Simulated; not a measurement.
**Structure optimisation: iron, hcp**

Computed with DFT, LDA (PW92), plane waves (420 eV) with PAW, scalar-relativistic. (PAW data from PBE, frozen cores regenerated.)

k-point mesh 14×14×8, Fermi-Dirac smearing 0.05 eV, starting moments 2.50, -2.50 μB. Cell and atoms relax.

Starting structure:

```xyz
2
Lattice="2.5538 0.0000 0.0000 -1.2769 2.2116 0.0000 0.0000 0.0000 4.1703" Properties=species:S:1:pos:R:3 pbc="T T T"
Fe    0.0000    1.4744    1.0426
Fe    1.2769    0.7372    3.1277
```

Q: What cell does the relaxation end in?

A: P6_3/mmc with a = 2.408 Å, c = 3.802 Å (c/a = 1.578); 9.55 Å³ per atom against 11.78 at the start (-18.9 %).

Q: How much energy does the relaxation gain?

A: 374.9 meV per atom.

Q: Which magnetic state does it end in?

A: non-magnetic.

Timing: the run behind this (2 atoms in its input) needed 72 s on 2 threads of Arm Neoverse V1. The host was shared, and the program was a development build.
